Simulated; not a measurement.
All numbers below come from DFT PBE, scalar-relativistic, plane waves, PAW. All cells share a 420 eV cutoff and Γ-centred k meshes spaced about 0.3 Å⁻¹ or finer (0.25 for metals, 2π included). No spin polarisation.

Temperature and zero-point effects are left out.

Two relaxed structures of Na2Li2ZrP2:

A.

```cif
data_structure
_symmetry_space_group_name_H-M 'R-3m:H'
_symmetry_Int_Tables_number 166
_cell_length_a 3.9301
_cell_length_b 3.9301
_cell_length_c 32.4561
_cell_angle_alpha 90.000
_cell_angle_beta 90.000
_cell_angle_gamma 120.000
_cell_volume 434.15
loop_
_atom_site_label
_atom_site_type_symbol
_atom_site_symmetry_multiplicity
_atom_site_Wyckoff_symbol
_atom_site_fract_x
_atom_site_fract_y
_atom_site_fract_z
_atom_site_occupancy
Na1 Na 6 c 0.33333 0.66667 0.78887 1
Li1 Li 6 c 0.66667 0.33333 0.93654 1
Zr1 Zr 3 a 0.00000 0.00000 0.00000 1
P1 P 6 c 0.00000 0.00000 0.71418 1
```

B.

```cif
data_structure
_symmetry_space_group_name_H-M 'I4/mmm'
_symmetry_Int_Tables_number 139
_cell_length_a 5.1591
_cell_length_b 5.1591
_cell_length_c 11.6829
_cell_angle_alpha 90.000
_cell_angle_beta 90.000
_cell_angle_gamma 90.000
_cell_volume 310.96
loop_
_atom_site_label
_atom_site_type_symbol
_atom_site_symmetry_multiplicity
_atom_site_Wyckoff_symbol
_atom_site_fract_x
_atom_site_fract_y
_atom_site_fract_z
_atom_site_occupancy
Na1 Na 4 d 0.00000 0.50000 0.25000 1
Li1 Li 4 e 0.00000 0.00000 0.40325 1
Zr1 Zr 2 a 0.00000 0.00000 0.00000 1
P1 P 4 c 0.00000 0.50000 0.00000 1
```

Question: Which is lower in energy, and by how much?

Answer: A is lower, by 0.31 eV/atom. A has space group R-3m (No. 166), 20.7 Å³/atom and no gap on its mesh; B has space group I4/mmm (No. 139), 22.2 Å³/atom and no gap. Counting Li, Na or Zr atoms around P (for each partner element, those within 1.25 times its shortest distance or 1.15 times the sum of covalent radii, where it is the nearest in units of that sum or under 1.3; a plus sign parts groups by distance over the sum of covalent radii), A has P 6+3 and B has P 2+6. The denser one is the lower, and pressure would at first widen the difference. In A, around Na lie 3 Li at 2.96 Å and 3 P at 3.32 Å; Li is surrounded by 3 P at 2.33 Å, 3 Na at 2.96 Å and 3 Zr at 3.06 Å; around Zr lie 6 P at 2.74 Å and 6 Li at 3.06 Å; P has 3 Li at 2.33 Å, 3 Zr at 2.74 Å and 3 Na at 3.32 Å. In B, Na is surrounded by 2 P at 2.92 Å, 4 Li at 3.14 Å and 4 Na at 3.65 Å; Li has 1 Li at 2.26 Å, 4 P at 2.82 Å and 4 Na at 3.14 Å; Zr is surrounded by 4 P at 2.58 Å; P is surrounded by 2 Zr at 2.58 Å, 4 Li at 2.82 Å and 2 Na at 2.92 Å. Both come from trial cells of a structure search.

Trial moments fell under 0.15 μB along the way in R-3m and I4/mmm; another start might hold them. With atoms moved at random, A came back. B had no clear such test and can be a saddle point.

Wall-clock times with 7 atoms in the input, where recorded: PBE single point (2 runs), 25 to 41 s each; PBE cell relaxation (2 runs), 58 s to 4 min each. They ran on one thread of Intel Xeon Platinum 8375C (Ice Lake). Launch command: `dft run input.yaml --threads 1 --pin off --max-ram 2560MiB --backend cpu --events-out ev --progress --plain --runs-dir out`. Each time covers all that its run computed. The hosts were shared with other jobs. The program was a development build.
